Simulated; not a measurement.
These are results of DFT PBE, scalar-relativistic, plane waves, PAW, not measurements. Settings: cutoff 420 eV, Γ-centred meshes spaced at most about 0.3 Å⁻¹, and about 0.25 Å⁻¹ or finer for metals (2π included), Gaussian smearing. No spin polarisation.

All energies are static (0 K, no zero-point motion).

Two forms of Li3Si2N were relaxed alike.

A.

```cif
data_structure
_symmetry_space_group_name_H-M 'R-3m:H'
_symmetry_Int_Tables_number 166
_cell_length_a 4.7752
_cell_length_b 4.7752
_cell_length_c 11.7518
_cell_angle_alpha 90.000
_cell_angle_beta 90.000
_cell_angle_gamma 120.000
_cell_volume 232.07
loop_
_atom_site_label
_atom_site_type_symbol
_atom_site_symmetry_multiplicity
_atom_site_Wyckoff_symbol
_atom_site_fract_x
_atom_site_fract_y
_atom_site_fract_z
_atom_site_occupancy
Li1 Li 9 e 0.50000 0.00000 0.00000 1
Si1 Si 6 c 0.33333 0.66667 0.81442 1
N1 N 3 a 0.00000 0.00000 0.00000 1
```

B.

```cif
data_structure
_symmetry_space_group_name_H-M 'Cmmm'
_symmetry_Int_Tables_number 65
_cell_length_a 4.6226
_cell_length_b 8.1870
_cell_length_c 5.1398
_cell_angle_alpha 90.000
_cell_angle_beta 90.000
_cell_angle_gamma 90.000
_cell_volume 194.52
loop_
_atom_site_label
_atom_site_type_symbol
_atom_site_symmetry_multiplicity
_atom_site_Wyckoff_symbol
_atom_site_fract_x
_atom_site_fract_y
_atom_site_fract_z
_atom_site_occupancy
Li1 Li 4 k 0.00000 0.00000 0.22363 1
Li2 Li 2 c 0.50000 0.00000 0.50000 1
Si1 Si 4 i 0.00000 0.29089 0.00000 1
N1 N 2 b 0.50000 0.00000 0.00000 1
```

Problem. Which would you expect to be lower, and how large is the difference?

Solution. A is lower, by 89 meV/atom. A has space group R-3m (No. 166), 12.9 Å³/atom and no gap on its mesh; B has space group Cmmm (No. 65), 16.2 Å³/atom and no gap. Counting Li or Si atoms around N (for each partner element, those within 1.25 times its shortest distance or 1.15 times the sum of covalent radii, where it is the nearest in units of that sum or under 1.3; a plus sign parts groups by distance over the sum of covalent radii), A and B both have N 2+6. B holds Si–Si chains (shortest 2.41 Å); in A the shortest Si–Si distance is 2.79 Å, near bonding range too. The denser one is the lower, and pressure would at first widen the difference. Both come from invented guesses.

Cells relaxed within their symmetry can be saddle points.
